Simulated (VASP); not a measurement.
# Y (an interface model) in VASP: further runs

One crystal, Y (an interface model), is run at these levels: PBE; tasks: relaxation of cell and atoms, single point.

Everything below comes from runs of VASP 6.6.1. Logs are shortened: lines on timing, memory, paths and dates and some standing lists are left out, and cuts for length are marked.

### 1 Starting point

The cell holds a interface, 8 atoms: a = 3.645 Å, b = 3.645 Å, c = 22.759 Å, α = 90.00°, β = 90.00°, γ = 120.00°.

The cell was built by a generator and needn't be a form met in nature.

### 2 Relaxation of cell and atoms, PBE

INCAR reads:

```
SYSTEM = Y
ALGO = Normal ; EDIFF = 1E-6
EDIFFG = -0.01 ; ENCUT = 520
GGA = PE ; IBRION = 2
ISIF = 3 ; ISMEAR = 1
KPAR = 2 ; LASPH = .TRUE.
LATTICE_CONSTRAINTS = .FALSE. .FALSE. .TRUE. ; LCHARG = .FALSE.
LREAL = .FALSE. ; LWAVE = .FALSE.
NELM = 120 ; NSW = 90
PREC = Accurate ; SIGMA = 0.1
```

KPOINTS reads:

```
k-points
0
G
  15 15 4
  0 0 0
```

POSCAR reads:

```
Y
1.0
    3.6446646000      0.0000000000      0.0000000000
   -1.8223323000      3.1563721800      0.0000000000
    0.0000000000      0.0000000000     22.7589056200
Y
8
Direct
    0.0000000000      0.0000000000      0.0000000000
    0.3333330000      0.6666670000      0.1250000000
    0.0000000000      0.0000000000      0.2500000000
    0.3333330000      0.6666670000      0.3750000000
    0.6666670000      0.3333330000      0.5000000000
    0.3333330000      0.6666670000      0.6250000000
    0.6666670000      0.3333330000      0.7500000000
    0.3333330000      0.6666670000      0.8750000000
```

Potentials or basis: VASP PAW PBE potentials, release 64 (Y_sv).

Started as:

```sh
> cat potpaw_PBE.64/Y_sv/POTCAR > POTCAR
> mpirun -np 2 vasp_std > vasp.out
```

OUTCAR:

```text
SYSTEM = Y
   EDIFF = 1E-6
   EDIFFG = -0.01
   ENCUT = 520
   GGA = PE
   IBRION = 2
   ISIF = 3
   ISMEAR = 1
   LASPH = .TRUE.
   LREAL = .FALSE.
   NELM = 120
   NSW = 90
   PREC = Accurate

 ion  position               nearest neighbor table
   1  0.000  0.000  0.000-   2 3.54   8 3.54   2 3.54   8 3.54   2 3.54   8 3.54
   2  0.333  0.667  0.125-   1 3.54   3 3.54   1 3.54   3 3.54   1 3.54   3 3.54
   3  0.000  0.000  0.250-   2 3.54   4 3.54   2 3.54   4 3.54   2 3.54   4 3.54
   4  0.333  0.667  0.375-   3 3.54   5 3.54   5 3.54   3 3.54   3 3.54   5 3.54
   5  0.667  0.333  0.500-   4 3.54   6 3.54   4 3.54   6 3.54   4 3.54   6 3.54
   6  0.333  0.667  0.625-   5 3.54   7 3.54   5 3.54   7 3.54   5 3.54   7 3.54
   7  0.667  0.333  0.750-   6 3.54   8 3.54   6 3.54   8 3.54   6 3.54   8 3.54
   8  0.333  0.667  0.875-   1 3.54   7 3.54   7 3.54   1 3.54   1 3.54   7 3.54

  LATTYP: Found a hexagonal cell.
 ALAT       =     3.6446646000
 C/A-ratio  =     6.2444444463

  Lattice vectors:

 A1 = (   3.6446646000,   0.0000000000,   0.0000000000)
 A2 = (  -1.8223323000,   3.1563721800,   0.0000000000)
 A3 = (   0.0000000000,   0.0000000000,  22.7589056200)

Analysis of symmetry for initial positions (statically):
=====================================================================
 Subroutine PRICEL returns:
 Original cell was already a primitive cell.

 Routine SETGRP: Setting up the symmetry group for a
 hexagonal supercell.

 Subroutine GETGRP returns: Found 24 space group operations
 (whereof  6 operations were pure point group operations)
 out of a pool of 24 trial point group operations.

The static configuration has the point symmetry C_3v.
 The point group associated with its full space group is D_6h.

Analysis of symmetry for dynamics (positions and initial velocities):
=====================================================================
 Subroutine PRICEL returns:
 Original cell was already a primitive cell.

 Routine SETGRP: Setting up the symmetry group for a
 hexagonal supercell.

 Subroutine GETGRP returns: Found 24 space group operations
 (whereof  6 operations were pure point group operations)
 out of a pool of 24 trial point group operations.

The dynamic configuration has the point symmetry C_3v.
 The point group associated with its full space group is D_6h.

 Subroutine INISYM returns: Found 24 space group operations
 (whereof  6 operations are pure point group operations),
 and found     1 'primitive' translations

----------------------------------------------------------------------------------------

                                     Primitive cell

  volume of cell :     261.8166

  direct lattice vectors                    reciprocal lattice vectors
     3.644664600  0.000000000  0.000000000     0.274373669  0.158409709  0.000000000
    -1.822332300  3.156372180  0.000000000     0.000000000  0.316819419  0.000000000
     0.000000000  0.000000000 22.758905620     0.000000000  0.000000000  0.043938844

  length of vectors
     3.644664600  3.644664642 22.758905620     0.316819423  0.316819419  0.043938844

  position of ions in fractional coordinates (direct lattice)
     0.000000000  0.000000000  0.000000000
     0.333333000  0.666667000  0.125000000
     0.000000000  0.000000000  0.250000000
     0.333333000  0.666667000  0.375000000
     0.666667000  0.333333000  0.500000000
     0.333333000  0.666667000  0.625000000
     0.666667000  0.333333000  0.750000000
     0.333333000  0.666667000  0.875000000

  ion indices of the primitive-cell ions
   primitive index   ion index
                 1           1
                 2           2
                 3           3
                 4           4
                 5           5
                 6           6
                 7           7
                 8           8

----------------------------------------------------------------------------------------

 KPOINTS: k-points

Automatic generation of k-mesh.
 Grid dimensions read from file:
 generate k-points for:   15   15    4

 Generating k-lattice:

  Cartesian coordinates                     Fractional coordinates (reciprocal lattice)
     0.018291578  0.010560647  0.000000000     0.066666667 -0.000000000  0.000000000
     0.000000000  0.021121295  0.000000000     0.000000000  0.066666667  0.000000000
     0.000000000  0.000000000  0.010984711     0.000000000  0.000000000  0.250000000

  Length of vectors
     0.021121295  0.021121295  0.010984711

  Shift w.r.t. Gamma in fractional coordinates (k-lattice)
     0.000000000  0.000000000  0.000000000

 Subroutine IBZKPT returns following result:
 ===========================================

 Found     81 irreducible k-points:

 Following reciprocal coordinates:
            Coordinates               Weight
  0.000000  0.000000  0.000000      1.000000
  0.066667  0.000000  0.000000      6.000000
  0.133333  0.000000  0.000000      6.000000
  0.200000 -0.000000  0.000000      6.000000
  0.266667  0.000000  0.000000      6.000000
  0.333333  0.000000  0.000000      6.000000
[... 16 lines left out ...]
  0.333333  0.200000  0.000000     12.000000
  0.400000  0.200000  0.000000      6.000000
 [... further k-points ...]
   k-points           NKPTS =     81   k-points in BZ     NKDIM =     81   number of bands    NBANDS=     52
   number of dos      NEDOS =    301   number of ions     NIONS =      8
   total plane-waves  NPLWV = 141120
   dimension x,y,z NGX =    28 NGY =   28 NGZ =  180
   dimension x,y,z NGXF=    56 NGYF=   56 NGZF=  360
   ions per type =               8
   NGX,Y,Z   is equivalent  to a cutoff of  12.77, 12.77, 13.15 a.u.
   NGXF,Y,Z  is equivalent  to a cutoff of  25.54, 25.54, 26.30 a.u.
 SYSTEM =  Y
   PREC   = accura    normal or accurate (medium, high low for compatibility)
   ISTART =      0    job   : 0-new  1-cont  2-samecut
   ICHARG =      2    charge: 1-file 2-atom 10-const
   ISPIN  =      1    spin polarized calculation?
   LNONCOLLINEAR =      F non collinear calculations
   LSORBIT =      F    spin-orbit coupling
   LASPH  =      T    aspherical Exc in radial PAW
   ENCUT  =  520.0 eV  38.22 Ry    6.18 a.u.   6.78  6.78 42.32*2*pi/ulx,y,z
   NELM   =    120;   NELMIN=  2; NELMDL= -5     # of ELM steps
   EDIFF  = 0.1E-05   stopping-criterion for ELM
   LREAL  =      F    real-space projection
   EDIFFG = -.1E-01   stopping-criterion for IOM
   NSW    =     90    number of steps for IOM
   IBRION =      2    ionic relax: 0-MD 1-quasi-New 2-CG
   NFREE  =      1    steps in history (QN), initial steepest desc. (CG)
   ISIF   =      3    stress and relaxation
   ISYM   =      2    0-nonsym 1-usesym 2-fastsym
   POTIM  = 0.5000    time-step for ionic-motion
   TEBEG  =    0.0;   TEEND  =   0.0 temperature during run
   PSTRESS=    0.0 pullay stress
   NELECT =      88.0000    total number of electrons
   NUPDOWN=      -1.0000    fix difference up-down
   EMIN   =  10.00;   EMAX   =-10.00  energy-range for DOS
   EFERMI =   0.00;   METHOD = LEGACY
   ISMEAR =     1;   SIGMA  =   0.10  broadening in eV -4-tet -1-fermi 0-gaus
   EFERMI_NEDOS =   21; number of points for ismear=-14 and -15
   IALGO  =     38    algorithm
   IMIX   =      4    mixing-type and parameters
     AMIX     =   0.40;   BMIX     =  1.00
     AMIX_MAG =   1.60;   BMIX_MAG =  1.00
  volume/ion in A,a.u.               =      32.73       220.85
  Fermi-wavevector in a.u.,A,eV,Ry     =   1.138247  2.150976 17.627806  1.295607
  Thomas-Fermi vector in A             =   2.274952
   LORBIT       =      0    0 simple, 1 ext, 2 COOP (PROOUT), +10 PAW based schemes
   GGA     = PE    functional components
   LHFCALC =     F    Hartree Fock is set to
   AEXX    =    0.0000 exact exchange contribution
   IVDW    =     0    specifies the selected vdW correction
   LEPSILON=     F    determine dielectric tensor
   LRPA    =     F    only Hartree local field effects (RPA)
 conjugate gradient relaxation of ions
 non-spin polarized calculation
 Methfessel and Paxton  Order N= 1 SIGMA  =   0.10
  energy-cutoff  :      520.00
  volume of cell :      261.82
 maximum number of plane-waves:      7092
 NGX is ok and might be reduce to    28
   NGX = 13   NGY = 13   NGZ = 85

--------------------------------------- Ionic step        1  -------------------------------------------

 number of electron      88.0000006 magnetization

 Free energy of the ion-electron system (eV)
  ---------------------------------------------------
  ext. energy  EPLUGINS =         0.00000000
  ---------------------------------------------------
  free energy    TOTEN  =       -51.42706651 eV

  energy without entropy =      -51.42680492  energy(sigma->0) =      -51.42697931

------------------------ aborting loop because EDIFF is reached ----------------------------------------

  FORCE on cell =-STRESS in cart. coord.  units (eV):
  Direction    XX          YY          ZZ          XY          YZ          ZX
  --------------------------------------------------------------------------------------
  -------------------------------------------------------------------------------------
  Total       -0.8042251     -0.8042251      0.3411060      0.0000000      0.0000000      0.0000000
  in kB       -4.9214271     -4.9214273      2.0873861      0.0000000      0.0000000      0.0000000
  external PRESSURE =      -2.5851561 kB  Pullay stress =       0.0000000 kB
[... 321 lines left out ...]
  energy  without entropy=      -51.4280228428  energy(sigma->0) =      -51.42819580

--------------------------------------- Ionic step        9  -------------------------------------------

 number of electron      88.0000004 magnetization

 Free energy of the ion-electron system (eV)
  ---------------------------------------------------
  ext. energy  EPLUGINS =         0.00000000
  ---------------------------------------------------
  free energy    TOTEN  =       -51.42851577 eV

  energy without entropy =      -51.42811051  energy(sigma->0) =      -51.42838068

 E-fermi :   3.0235     XC(G=0):  -9.4286

 val. band max:        3.0231475889   @ k =   0.2667   0.2667   0.5000
 cond. band min:       3.0238116557   @ k =   0.2000  -0.0000   0.2500
 fundamental gap:      0.0006640668
 Fermi energy:         3.0235345023

 k-point     1 :       0.0000    0.0000    0.0000
  band No.  band energies     occupation
      1     -39.6799      2.00000
      2     -39.6766      2.00000
      3     -39.6537      2.00000
      4     -39.6384      2.00000
      5     -39.6358      2.00000
      6     -39.6214      2.00000
[... 1309 lines left out ...]
     51       3.9044     -0.00000
     52       3.9379     -0.00000

 [... further k-points ...]

------------------------ aborting loop because EDIFF is reached ----------------------------------------

  FORCE on cell =-STRESS in cart. coord.  units (eV):
  Direction    XX          YY          ZZ          XY          YZ          ZX
  --------------------------------------------------------------------------------------
  -------------------------------------------------------------------------------------
  Total       -0.8638592     -0.8638592     -0.0075432      0.0000000     -0.0000000      0.0000000
  in kB       -5.2716118     -5.2716119     -0.0460315      0.0000000     -0.0000000      0.0000000
  external PRESSURE =      -3.5297517 kB  Pullay stress =       0.0000000 kB
[... 23 lines left out ...]
  FREE ENERGIE OF THE ION-ELECTRON SYSTEM (eV)
  ---------------------------------------------------
  free  energy   TOTEN  =       -51.4285157722 eV

  energy  without entropy=      -51.4281105052  energy(sigma->0) =      -51.42838068

 reached required accuracy - stopping structural energy minimisation
```

It took 32 min on 2 MPI ranks of Intel Xeon 6975P-C (Granite Rapids), shared host; peak memory 0.96 GiB.

What came out:

```
Free energy                            : -51.4285 eV
Relaxed volume                         : 32.82 Å³/atom
Relaxed cell                           : a = 3.645 Å, b = 3.645 Å, c = 22.823 Å, α = 90.00°, β = 90.00°, γ = 120.00°
Space group after relaxing (to 0.05 Å) : P6_3/mmc (No. 194)
Energy gained by relaxing              : 0.2 meV/atom
Ionic steps                            : 9
Pressure after relaxing                : -0.4 GPa
Band gap on the k mesh                 : none (metal or under the smearing width)
```

Stress tensor (GPa, compression positive):
```
-0.53  0.00  0.00
 0.00 -0.53  0.00
 0.00  0.00  0.00
```

Step by step:
```tsv
step	energy change (eV)	largest force (eV/Å)	pressure (GPa)	volume (Å³)
1	0.0000	0.0432	-0.26	261.82
2	-0.0008	0.0353	-0.33	262.36
3	-0.0010	0.0311	-0.38	262.67
4	-0.0010	0.0298	-0.37	262.73
5	-0.0010	0.0282	-0.40	262.85
6	-0.0010	0.0283	-0.41	262.81
7	-0.0010	0.0290	-0.39	262.77
8	-0.0012	0.0200	-0.38	262.70
9	-0.0014	0.0002	-0.35	262.55
```

Final structure:
```
CELL_PARAMETERS angstrom
3.64466 0.00000 0.00000
-1.82233 3.15637 0.00000
0.00000 0.00000 22.82256
ATOMIC_POSITIONS crystal
Y 0.00000 0.00000 0.00048
Y 0.33333 0.66667 0.12500
Y 0.00000 0.00000 0.24952
Y 0.33333 0.66667 0.37500
Y 0.66667 0.33333 0.50048
Y 0.33333 0.66667 0.62500
Y 0.66667 0.33333 0.74952
Y 0.33333 0.66667 0.87500
```

Levels at points of the mesh, in eV from the Fermi level:
```tsv
k point	band 41	band 42	band 43	band 44	band 45	band 46	band 47	band 48
(0.00, 0.00, 0.00)	0.62	0.70	0.86	0.94	0.95	1.55	1.55	1.58
(0.00, 0.00, 0.50)	0.68	0.68	0.80	0.80	1.29	1.29	1.59	1.59
```

### 3 Single point, PBE

This run uses another cell than the first one, of 32.82 Å³/atom, 1.003 times its volume.

INCAR reads:

```
SYSTEM = Y
ALGO = Normal ; EDIFF = 1E-6
ENCUT = 520 ; GGA = PE
ISIF = 2 ; ISMEAR = 1
KPAR = 2 ; LASPH = .TRUE.
LCHARG = .FALSE. ; LREAL = .FALSE.
LWAVE = .FALSE. ; NBANDS = 54
NELM = 80 ; PREC = Accurate
SIGMA = 0.1
```

KPOINTS is that of step 2.

POSCAR reads:

```
Y                                       
1.0
    3.6446646000      0.0000000000      0.0000000000
   -1.8223323000      3.1563721800      0.0000000000
    0.0000000000      0.0000000000     22.8225599899
  Y             
     8
Direct
     0.0000000000000000    0.0000000000000000    0.0004779444444744
     0.3333330000000032    0.6666669999999968    0.1250000000000000
     0.0000000000000000    0.0000000000000000    0.2495220555555255
     0.3333330000000032    0.6666669999999968    0.3750000000000000
     0.6666669999999968    0.3333330000000032    0.5004779444444745
     0.3333330000000032    0.6666669999999968    0.6250000000000000
     0.6666669999999968    0.3333330000000032    0.7495220555555255
     0.3333330000000032    0.6666669999999968    0.8750000000000000
```

Potentials or basis: VASP PAW PBE potentials, release 64 (Y_sv).

Started as:

```sh
> cat potpaw_PBE.64/Y_sv/POTCAR > POTCAR
> mpirun -np 2 vasp_std > vasp.out
```

Wall time 9.9 min (2 MPI ranks of Intel Xeon 6975P-C (Granite Rapids), shared host); peak memory 0.92 GiB.

The run converged. Its results:

```yaml
Free_energy: -51.4286 eV
Pressure: -0.4 GPa
Band_gap_on_the_k_mesh: none (metal or under the smearing width)
```

Stress tensor (GPa, compression positive):
```
-0.53  0.00  0.00
 0.00 -0.53  0.00
 0.00  0.00  0.00
```

Levels at points of the mesh, in eV from the Fermi level:
| k point | band 40 | band 41 | band 42 | band 43 | band 44 | band 45 | band 46 | band 47 | band 48 | band 49 |
| --- | --- | --- | --- | --- | --- | --- | --- | --- | --- | --- |
| (0.00, 0.00, 0.00) | -1.87 | 0.62 | 0.70 | 0.86 | 0.94 | 0.95 | 1.55 | 1.55 | 1.58 | 1.58 |
| (0.00, 0.00, 0.50) | -1.94 | 0.68 | 0.68 | 0.80 | 0.80 | 1.29 | 1.29 | 1.59 | 1.59 | 1.59 |

### 4 Single point, PBE

This run uses another cell than the first one, of 32.82 Å³/atom, 1.003 times its volume.

INCAR is that of step 3.

KPOINTS reads:

```
k-points
0
G
  21 21 5
  0 0 0
```

POSCAR is that of step 3.

Potentials or basis: VASP PAW PBE potentials, release 64 (Y_sv).

Started as:

```sh
> cat potpaw_PBE.64/Y_sv/POTCAR > POTCAR
> mpirun -np 2 vasp_std > vasp.out
```

OUTCAR:

```text
SYSTEM = Y
   EDIFF = 1E-6
   ENCUT = 520
   GGA = PE
   ISIF = 2
   ISMEAR = 1
   LASPH = .TRUE.
   LREAL = .FALSE.
   NELM = 80
   PREC = Accurate

 ion  position               nearest neighbor table
   1  0.000  0.000  0.000-   2 3.54   2 3.54   2 3.54   8 3.55   8 3.55   8 3.55
   2  0.333  0.667  0.125-   1 3.54   3 3.54   1 3.54   3 3.54   1 3.54   3 3.54
   3  0.000  0.000  0.250-   2 3.54   2 3.54   2 3.54   4 3.55   4 3.55   4 3.55
[... 1589 lines left out ...]
  Total       -0.8530378     -0.8530378     -0.0512406      0.0000000      0.0000000     -0.0000000
  in kB       -5.2055751     -5.2055752     -0.3126904      0.0000000      0.0000000     -0.0000000
  external PRESSURE =      -3.5746136 kB  Pullay stress =       0.0000000 kB

 VOLUME and BASIS-vectors are now :
 -----------------------------------------------------------------------------
  energy-cutoff  :      520.00
  volume of cell :      262.55
      direct lattice vectors                 reciprocal lattice vectors
     3.644664600  0.000000000  0.000000000     0.274373669  0.158409709  0.000000000
    -1.822332300  3.156372180  0.000000000     0.000000000  0.316819419  0.000000000
     0.000000000  0.000000000 22.822559990     0.000000000  0.000000000  0.043816294

 POSITION                                       TOTAL-FORCE (eV/Angst)
 -----------------------------------------------------------------------------------
      0.00000      0.00000      0.01091        -0.000000      0.000000      0.006135
     -0.00000      2.10425      2.85282        -0.000000      0.000000     -0.000000
      0.00000      0.00000      5.69473        -0.000000      0.000000     -0.006135
     -0.00000      2.10425      8.55846         0.000000      0.000000     -0.000000
      1.82233      1.05212     11.42219         0.000000     -0.000000      0.006135
     -0.00000      2.10425     14.26410        -0.000000     -0.000000     -0.000000
      1.82233      1.05212     17.10601         0.000000     -0.000000     -0.006135
     -0.00000      2.10425     19.96974         0.000000      0.000000     -0.000000
 -----------------------------------------------------------------------------------
    total drift:                                0.002659     -0.001535      0.000000

  FREE ENERGIE OF THE ION-ELECTRON SYSTEM (eV)
  ---------------------------------------------------
  free  energy   TOTEN  =       -51.4298426599 eV

  energy  without entropy=      -51.4295984790  energy(sigma->0) =      -51.42976127
```

Wall time 12 min (2 MPI ranks of Intel Xeon 6975P-C (Granite Rapids), shared host); peak memory 1.4 GiB.

What came out:

```yaml
Free_energy: -51.4298 eV
Pressure: -0.4 GPa
Largest_force: 0.006 eV/Å
Band_gap_on_the_k_mesh: none (metal or under the smearing width)
```

Forces on the atoms (eV/Å):
```
Y    0.000  0.000  0.006
Y    0.000  0.000  0.000
Y    0.000  0.000 -0.006
Y    0.000  0.000  0.000
Y    0.000  0.000  0.006
Y    0.000  0.000  0.000
Y    0.000  0.000 -0.006
Y    0.000  0.000  0.000
```

### 5 Summary

```tsv
task	cell	k mesh	gap on the mesh (eV)	pressure (GPa)
relaxation of cell and atoms	relaxed	15 × 15 × 4	none	-0.4
single point	P6_3/mmc, 32.82 Å³/atom	15 × 15 × 4	none	-0.4
single point	P6_3/mmc, 32.82 Å³/atom	21 × 21 × 5	none	-0.4
```

Alike in all rows: level PBE; potentials or basis VASP PAW PBE potentials, release 64 (Y_sv); no spin polarisation; cutoff (eV) 520; smearing methfessel-paxton 0.1 eV.

Absolute energies hang on the potentials; compare differences alone.
